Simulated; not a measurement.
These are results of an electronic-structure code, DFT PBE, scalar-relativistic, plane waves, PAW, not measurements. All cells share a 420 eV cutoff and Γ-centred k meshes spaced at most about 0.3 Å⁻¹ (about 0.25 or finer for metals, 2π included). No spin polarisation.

All energies are static (0 K, no zero-point motion).

Question: Which of these relaxed structures of ScAl₂Sb₂As is the lowest in energy?
A.

Space group P-3m1 (No. 164). a = 5.145 Å, b = 5.145 Å, c = 5.626 Å, α = 90.00°, β = 90.00°, γ = 120.00°
```csv
atom,site,symmetry,x,y,z
Sc,1b,-3m.,0.0000,0.0000,0.5000
Al,2d,3m.,0.6667,0.3333,0.7796
Sb,2d,3m.,0.6667,0.3333,0.2712
As,1a,-3m.,0.0000,0.0000,0.0000
```

B.

Space group Cmmm (No. 65). a = 7.840 Å, b = 9.692 Å, c = 4.107 Å, α = 90.00°, β = 90.00°, γ = 90.00°
```tsv
atom	site	symmetry	x	y	z
Sc	2a	mmm	0.0000	0.0000	0.0000
Al	4f	..2/m	0.2500	0.7500	0.5000
Sb	4i	m2m	0.5000	0.7897	0.0000
As	2c	mmm	0.5000	0.0000	0.5000
```

Answer: A. The other, B, lies 0.38 eV/atom higher. Counting As or Sb atoms around Al and Sc (for each partner element, those within 1.25 times its shortest distance or 1.15 times the sum of covalent radii, where it is the nearest in units of that sum or under 1.3; a plus sign parts groups by distance over the sum of covalent radii): A has Sc 8, Al 5; B has Sc 2, Al 4+2. Both come from invented guesses.

These runs have no spin–orbit coupling, which can matter for Sb. Cells relaxed within their symmetry can be saddle points. Some structure types and database cells were kept out of the candidates from the start, so a known form may be missing.
